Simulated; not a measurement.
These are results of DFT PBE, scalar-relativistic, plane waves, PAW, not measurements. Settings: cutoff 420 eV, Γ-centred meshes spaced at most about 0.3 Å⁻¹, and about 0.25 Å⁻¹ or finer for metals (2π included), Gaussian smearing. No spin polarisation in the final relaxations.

Temperature and zero-point effects are left out.

Compare these two cells of ZrHF2, each relaxed at this level.

1.

```
Zr H F
1.0
     3.01483    0.00000    0.00000
     0.00000    3.01483    0.00000
     0.00000    0.00000    4.45576
Zr H F
1 1 2
Direct
  0.00000 0.00000 0.50000
  0.00000 0.00000 0.00000
  0.50000 0.50000 0.26085
  0.50000 0.50000 0.73915
```

2.

```
Zr H F
1.0
     3.26499    0.00000    0.00000
     0.00000    3.26499    0.00000
     0.00000    0.00000    3.54722
Zr H F
1 1 2
Cartesian
  1.6325 1.6325 0.0000
  0.0000 0.0000 0.0000
  0.0000 1.6325 1.7736
  1.6325 0.0000 1.7736
```

**Question.** Which form is favoured at zero pressure, and by what margin per atom?

**Answer.** Cell 2 is lower, by 186 meV/atom. Cell 1 has space group P4/mmm (No. 123), 10.1 Å³/atom and no gap on its mesh; cell 2 has space group P4/mmm (No. 123), 9.5 Å³/atom and no gap. Counting F or H atoms around Zr (for each partner element, those within 1.25 times its shortest distance or 1.15 times the sum of covalent radii, where it is the nearest in units of that sum or under 1.3), cell 1 has Zr 10 and cell 2 has Zr 12. The denser one is the lower, and pressure would at first widen the difference. Both come from invented guesses.

In P4/mmm at 10.1 Å³/atom, P4/mmm at 9.5 Å³/atom an odd number of electrons in the primitive cell allows no gap without spin; a larger cell or a magnetic state could open one. With hydrogen, zero-point motion can shift such differences by 10 meV/atom or more. Cells relaxed within their symmetry can be saddle points.

Timing: of two of the runs behind this (PBE cell relaxation; inputs of 4 atoms), the shorter took 1.8 min of wall time and the longer 4.6 min, on one thread of Intel Xeon at 2.5 GHz (Skylake/Cascade Lake). Launch command: `dft run input.yaml --threads 1 --pin off --max-ram 2560MiB --backend cpu --events-out ev --progress --plain --runs-dir out`. The hosts were shared, so the times are rough. The program was a development build.
